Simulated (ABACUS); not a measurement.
# TiP (F-43m) in ABACUS: further runs

The runs below take TiP through single point, with LDA, PBEsol, SCAN, TPSS.

All numbers are computed with ABACUS 3.10.1; they aren't measurements. Logs are shortened: lines on timing, memory, paths and dates and some standing lists are left out, and cuts for length are marked.

### Step 1. The crystal as given

The structure is cubic, space group F-43m (No. 216). Conventional cell: a = 5.551 Å, b = 5.551 Å, c = 5.551 Å, α = 90.00°, β = 90.00°, γ = 90.00°. Ti (site symmetry -43m) has 4 P at 2.40 Å as nearest neighbours. P (site symmetry -43m) is surrounded by 4 Ti at 2.40 Å.

The cell was built by a generator and needn't be a form met in nature.

### Step 2. Single point, LDA

Contents of INPUT:

```
INPUT_PARAMETERS
suffix              TiP
calculation         scf
basis_type          pw
pseudo_dir          ./
symmetry            1
dft_functional      pz
ecutwfc             84
pseudo_rcut         7
nspin               1
nbands              19
ks_solver           dav
smearing_method     fd
smearing_sigma      0.00367493
scf_thr             1e-08
scf_nmax            100
mixing_type         broyden
mixing_beta         0.7
cal_force           1
cal_stress          1
out_chg             1
out_pot             2
out_elf             1
```

Contents of STRU:

```
ATOMIC_SPECIES
Ti 47.8670 Ti_ONCV_PBE-1.2.upf
P 30.9738 P_ONCV_PBE-1.2.upf

LATTICE_CONSTANT
7.4169235160

LATTICE_VECTORS
0.0000000000 0.7071067812 0.7071067812
0.7071067812 0.0000000000 0.7071067812
0.7071067812 0.7071067812 0.0000000000

ATOMIC_POSITIONS
Cartesian

Ti
0.0
1
0.7071067812 0.7071067812 0.7071067812 1 1 1

P
0.0
1
0.3535533906 0.3535533906 0.3535533906 1 1 1
```

Contents of KPT:

```
K_POINTS
0
Gamma
6 6 6 0 0 0
```

Potentials or basis: SG15 ONCV 1.2 PBE, plane waves.

Started as:

```sh
$ OMP_NUM_THREADS=1 mpirun -np 4 abacus > log
```

running log:

```text
ABACUS v3.10.1

               Atomic-orbital Based Ab-initio Computation at UStc

 ------------------------------------------------------------------------------------

 READING GENERAL INFORMATION
                           global_out_dir = OUT.TiP/
                           global_in_card = INPUT
                               pseudo_dir = ./
                              orbital_dir =
                                    DSIZE = 4
                                    GSIZE = 1

 READING UNITCELL INFORMATION
                                    ntype = 2
                  lattice constant (Bohr) = 7.41692
              lattice constant (Angstrom) = 3.92487

 READING ATOM TYPE 1
                               atom label = Ti
                      L=0, number of zeta = 1
                      L=1, number of zeta = 1
                      L=2, number of zeta = 1
             number of atom for this type = 1

 READING ATOM TYPE 2
                               atom label = P
                      L=0, number of zeta = 1
                      L=1, number of zeta = 1
                      L=2, number of zeta = 1
             number of atom for this type = 1

                        TOTAL ATOM NUMBER = 2
CARTESIAN COORDINATES ( UNIT =       7.416923516000 Bohr ).
    atom                   x                   y                   z     mag                  vx                  vy                  vz
tauc_Ti1            0.7071067812        0.7071067812        0.7071067812  0.0000        0.0000000000        0.0000000000        0.0000000000
tauc_P1            0.3535533906        0.3535533906        0.3535533906  0.0000        0.0000000000        0.0000000000        0.0000000000

                          Volume (Bohr^3) = 288.507
                             Volume (A^3) = 42.7523

 Lattice vectors: (Cartesian coordinate: in unit of a_0)
                   +0           +0.707107           +0.707107
            +0.707107                  +0           +0.707107
            +0.707107           +0.707107                  +0
 Reciprocal vectors: (Cartesian coordinate: in unit of 2 pi/a_0)
            -0.707107           +0.707107           +0.707107
            +0.707107           -0.707107           +0.707107
            +0.707107           +0.707107           -0.707107
 The esolver type has been set to : ksdft_pw

                PAO radial cut off (Bohr) = 7

 Read in pseudopotential file is Ti_ONCV_PBE-1.2.upf
                     pseudopotential type = NC
          exchange-correlation functional = PBE
                 nonlocal core correction = 0
                        valence electrons = 12
                                     lmax = 2
                           number of zeta = 0
                     number of projectors = 6
                           L of projector = 0
                           L of projector = 0
                           L of projector = 1
                           L of projector = 1
                           L of projector = 2
                           L of projector = 2
 XC functional updated to : pz
          exchange-correlation functional = PZ
                PAO radial cut off (Bohr) = 7

 Read in pseudopotential file is P_ONCV_PBE-1.2.upf
                     pseudopotential type = NC
          exchange-correlation functional = PBE
                 nonlocal core correction = 0
                        valence electrons = 5
                                     lmax = 1
                           number of zeta = 0
                     number of projectors = 4
                           L of projector = 0
                           L of projector = 0
                           L of projector = 1
                           L of projector = 1
 XC functional updated to : pz
          exchange-correlation functional = PZ
     initial pseudo atomic orbital number = 0

 SETUP THE ELECTRONS NUMBER
            electron number of element Ti = 12
      total electron number of element Ti = 12
             electron number of element P = 5
       total electron number of element P = 5
            AUTOSET number of electrons:  = 17
                           occupied bands = 9
                                   NBANDS = 19
                                   NLOCAL = 18

%%%%%%%%%%%%%%%%%%%%%%%%%%%%%%%%%%%%%%%%%%%%%%%%%%%%%%%%%%%%%%%%%%%%%%%%%%%%%%%%%%%%%%%%%%%%%%%%%%%%%%%%%%
 Warning: the number of valence electrons in pseudopotential > 4 for Ti: [Ar] 3d2 4s2
 Pseudopotentials with additional electrons can yield (more) accurate outcomes, but may be less efficient.
 If you're confident that your chosen pseudopotential is appropriate, you can safely ignore this warning.
%%%%%%%%%%%%%%%%%%%%%%%%%%%%%%%%%%%%%%%%%%%%%%%%%%%%%%%%%%%%%%%%%%%%%%%%%%%%%%%%%%%%%%%%%%%%%%%%%%%%%%%%%%

 SETUP THE PLANE WAVE BASIS
[... 57 lines left out ...]
                                       C3 = 8
                                       C4 = 0
                                       C6 = 0
                                       S1 = 6
                                       S3 = 0
                                       S4 = 6
                                       S6 = 0
                              POINT GROUP = T_d
                                       C2 = 3
                                       C3 = 8
                                       C4 = 0
                                       C6 = 0
                                       S1 = 6
                                       S3 = 0
                                       S4 = 6
                                       S6 = 0
               POINT GROUP IN SPACE GROUP = T_d

 SETUP K-POINTS
                                    nspin = 1
                   Input type of k points = Monkhorst-Pack(Gamma)
                                   nkstot = 216
                       right hand lattice = 1
(for reciprocal lattice: )
                             BRAVAIS TYPE = 2
                     BRAVAIS LATTICE NAME = 02. Cubic I (body-centered)
                                    ibrav = 2
                       right hand lattice = 1
(for k-lattice: )
                             BRAVAIS TYPE = 2
                     BRAVAIS LATTICE NAME = 02. Cubic I (body-centered)
                                    ibrav = 2
                       right hand lattice = 1
                        ROTATION MATRICES = 48
                               nkstot_ibz = 16
K-POINTS REDUCTION ACCORDING TO SYMMETRY
     IBZ    DIRECT_X    DIRECT_Y    DIRECT_Z  WEIGHT  ibz2bz
       1  0.00000000  0.00000000  0.00000000  0.0046       0
       2  0.16666667  0.16666667  0.16666667  0.0370       1
       3  0.33333333  0.33333333  0.33333333  0.0370       2
       4  0.50000000  0.50000000  0.50000000  0.0185       3
       5  0.16666667  0.16666667  0.00000000  0.0278       7
       6  0.33333333  0.33333333  0.16666667  0.1111       8
[... 8 lines left out ...]
      15  0.50000000  0.33333333 -0.33333333  0.1111      52
      16  0.50000000  0.33333333 -0.16666667  0.0556      58

                               nkstot now = 16
[... K-POINTS DIRECT COORDINATES: 16 rows ...]

           k-point number in this process = 16
       minimum distributed K point number = 16
[... stars of the k points ...]

[... K-POINTS CARTESIAN COORDINATES: 16 rows ...]

[... K-POINTS DIRECT COORDINATES: 16 rows ...]

 SETUP PLANE WAVES FOR WAVE FUNCTIONS
     energy cutoff for wavefunc (unit:Ry) = 84
              fft grid for wave functions = [ 45, 45, 45 ]
                    number of plane waves = 4693
                         number of sticks = 367

 PARALLEL PW FOR WAVE FUNCTIONS
     PROC   COLUMNS(POT)             PW
        1             92           1174
        2             91           1172
        3             92           1174
        4             92           1173
 --------------- sum -------------------
        4            367           4693

 SETUP NONLOCAL PSEUDOPOTENTIALS IN PLANE WAVE BASIS
 Ti non-local projectors:
 projector 1 L=0
 projector 2 L=0
 projector 3 L=1
 projector 4 L=1
 projector 5 L=2
 projector 6 L=2
 P non-local projectors:
 projector 1 L=0
 projector 2 L=0
 projector 3 L=1
 projector 4 L=1
      TOTAL NUMBER OF NONLOCAL PROJECTORS = 26

 Init Non-Local PseudoPotential table :
 Init Non-Local-Pseudopotential done.

                                     npwx = 969

 -------------------------------------------
 SELF-CONSISTENT
 -------------------------------------------
                                 init_chg = atomic

 PW ALGORITHM --------------- ION=   1  ELEC=   1--------------------------------

 Density error is 0.318542971685
                          Error Threshold = 0.01
----------------------------------------------------------
     Energy           Rydberg                 eV
----------------------------------------------------------
 E_KohnSham     -128.2320011317      -1744.6858813334
 E_Harris       -132.4963075357      -1802.7047464452
 E_Fermi        0.6273296222         8.5352573856
----------------------------------------------------------
[... 75 lines left out ...]
 Density error is 6.54004986838e-10
                          Error Threshold = 3.77593961785e-10
----------------------------------------------------------
     Energy           Rydberg                 eV
----------------------------------------------------------
 E_KohnSham     -128.4039018656      -1747.0247108053
 E_KS(sigma->0) -128.4032680798      -1747.0160877069
 E_Harris       -128.4038318046      -1747.0237575759
 E_band         -16.1042566875       -219.1096530043
 E_one_elec     -62.6527668321       -852.4346243821
 E_Hartree      34.6326224158        471.2010015372
 E_xc           -17.3369608421       -235.8814534549
 E_Ewald        -83.0455290356       -1129.8923883087
 E_entropy(-TS) -0.0012675716        -0.0172461968
 E_descf        0.0000000000         0.0000000000
 E_exx          0.0000000000         0.0000000000
 E_Fermi        0.5754291741         7.8291155629
----------------------------------------------------------

 charge density convergence is achieved
 final etot is -1747.0247108 eV
 EFERMI = 7.8291155629 eV
The vacuum level is 10.066791829 eV

 STATE ENERGY(eV) AND OCCUPATIONS    NSPIN == 1
 1/16 kpoint (Cartesian) = 0.0000 0.0000 0.0000 (938 pws)
       1       -49.4365     0.00925926
       2       -25.6172     0.00925926
       3       -25.6172     0.00925926
       4       -25.6172     0.00925926
       5       -3.14749     0.00925926
       6        5.23193     0.00925926
[... 104 lines left out ...]
       6        4.15931       0.222222
[... 11 lines left out ...]
      18        18.7655        0.00000
      19        20.1765        0.00000

[... levels at 10 further k points ...]

------------------------------------------------------------------------------------------
 TOTAL-FORCE (eV/Angstrom)
------------------------------------------------------------------------------------------
                       Ti1         0.0000000000         0.0000000000         0.0000000000
                        P1         0.0000000000         0.0000000000         0.0000000000
------------------------------------------------------------------------------------------

----------------------------------------------------------------
 TOTAL-STRESS (KBAR)
----------------------------------------------------------------
       -41.7082781870         0.0000000000        -0.0000000000
         0.0000000000       -41.7082781870        -0.0000000000
         0.0000000000        -0.0000000000       -41.7082781870
----------------------------------------------------------------
 TOTAL-PRESSURE: -41.708278 KBAR

 --------------------------------------------
 !FINAL_ETOT_IS -1747.0247108053167722 eV
 --------------------------------------------
```

Run time: 14 s. Hardware: 4 MPI ranks of AMD EPYC, shared host; peak memory 0.24 GiB.

Results:

```
Free energy            : -1747.0247 eV
Pressure               : -4.2 GPa
Band gap on the k mesh : none (metal or under the smearing width)
```

Caveat: the potentials were made for another functional, which shifts forces and pressure.

### Step 3. Single point, PBEsol

Changes to INPUT since step 2:

```diff
@@ -6,3 +6,3 @@
 symmetry            1
-dft_functional      pz
+dft_functional      pbesol
 ecutwfc             84
```

STRU is that of step 2.

KPT is that of step 2.

Potentials or basis: SG15 ONCV 1.2 PBE, plane waves.

Started as:

```sh
$ OMP_NUM_THREADS=1 mpirun -np 4 abacus > log
```

Run time: 16 s. Hardware: 4 MPI ranks of AMD EPYC, shared host; peak memory 0.32 GiB.

The run converged. Its results:

| Property | Result |
| --- | --- |
| Free energy | -1747.7848 eV |
| Pressure | -2.5 GPa |
| Band gap on the k mesh | none (metal or under the smearing width) |

Levels at points of the mesh, in eV from the Fermi level:
| k point | band 4 | band 5 | band 6 | band 7 | band 8 | band 9 | band 10 | band 11 | band 12 | band 13 |
| --- | --- | --- | --- | --- | --- | --- | --- | --- | --- | --- |
| (0.00, 0.00, 0.00) | -33.56 | -11.01 | -2.62 | -2.62 | -2.62 | 0.52 | 0.52 | 3.56 | 4.94 | 4.94 |
| (0.50, 0.50, 0.50) | -33.56 | -9.88 | -4.20 | -2.33 | -2.33 | 0.80 | 0.80 | 0.96 | 3.10 | 3.10 |
| (0.50, 0.50, 0.00) | -33.57 | -9.49 | -4.32 | -1.82 | -1.82 | -0.62 | 1.06 | 1.19 | 1.52 | 1.52 |

Caveat: the potentials were made for another functional, which shifts forces and pressure.

### Step 4. Single point, SCAN

Changes to INPUT since step 3:

```diff
@@ -6,3 +6,3 @@
 symmetry            1
-dft_functional      pbesol
+dft_functional      scan
 ecutwfc             84
@@ -20,4 +20,4 @@
 cal_stress          1
+mixing_tau          1
 out_chg             1
-out_pot             2
-out_elf             1
+kpar                4
```

STRU is that of step 3.

KPT is that of step 3.

Started as:

```sh
$ OMP_NUM_THREADS=1 mpirun -np 4 abacus > log
```

Wall time 47 s (4 MPI ranks of AMD EPYC, shared host); peak memory 0.4 GiB.

Results (log left out):

```yaml
Free_energy: -1750.7641 eV
Pressure: -1.3 GPa
Band_gap_on_the_k_mesh: none (metal or under the smearing width)
```

Levels at points of the mesh, in eV from the Fermi level:
| k point | band 4 | band 5 | band 6 | band 7 | band 8 | band 9 | band 10 | band 11 | band 12 | band 13 |
| --- | --- | --- | --- | --- | --- | --- | --- | --- | --- | --- |
| (0.00, 0.00, 0.00) | -35.68 | -11.95 | -3.04 | -3.04 | -3.04 | 0.61 | 0.61 | 3.78 | 5.00 | 5.00 |
| (0.50, 0.50, 0.50) | -35.69 | -10.81 | -4.64 | -2.71 | -2.71 | 0.87 | 0.87 | 0.91 | 3.10 | 3.10 |
| (0.50, 0.50, 0.00) | -35.70 | -10.44 | -4.70 | -2.26 | -2.26 | -0.73 | 1.15 | 1.34 | 1.49 | 1.49 |

Caveat: the potentials were made for another functional, which shifts forces and pressure.

### Step 5. Single point, TPSS

Changes to INPUT since step 4:

```diff
@@ -6,3 +6,3 @@
 symmetry            1
-dft_functional      scan
+dft_functional      MGGA_X_TPSS+MGGA_C_TPSS
 ecutwfc             84
```

STRU is that of step 4.

KPT is that of step 4.

Started as:

```sh
$ OMP_NUM_THREADS=1 mpirun -np 4 abacus > log
```

Wall time 35 s (4 MPI ranks of AMD EPYC, shared host); peak memory 0.4 GiB.

It converged, with:

| Property | Result |
| --- | --- |
| Free energy | -1749.7379 eV |
| Pressure | 0.0 GPa |
| Band gap on the k mesh | none (metal or under the smearing width) |

Levels at points of the mesh, in eV from the Fermi level:
```
           k point  band 5  band 6  band 7  band 8  band 9  band 10  band 11  band 12
(0.00, 0.00, 0.00)  -11.38   -2.79   -2.79   -2.79    0.57     0.57     3.59     4.83
(0.50, 0.50, 0.50)  -10.26   -4.36   -2.48   -2.48    0.83     0.83     0.90     3.02
(0.50, 0.50, 0.00)   -9.88   -4.45   -2.00   -2.00   -0.69     1.14     1.26     1.44
```

Caveat: the potentials were made for another functional, which shifts forces and pressure.

### Step 6. Overview

```tsv
level	gap on the mesh (eV)	pressure (GPa)
LDA	none	-4.2
PBEsol	none	-2.5
SCAN	none	-1.3
TPSS	none	0.0
```

Alike in all rows: task single point; potentials or basis SG15 ONCV 1.2 PBE, plane waves; no spin polarisation; cell as given; k mesh 6 × 6 × 6; cutoff (eV) 1143; smearing fermi-dirac 0.05 eV.

Every run on the cell as given and a fine mesh finds a metal. The pressure there spans -4.2 GPa (LDA) to 0.0 GPa (TPSS); a positive pressure means that this level wants a larger cell, a negative one a smaller.

Caveats: the potentials were made for another functional, which shifts forces and pressure.

Absolute energies hang on the potentials; compare differences alone.
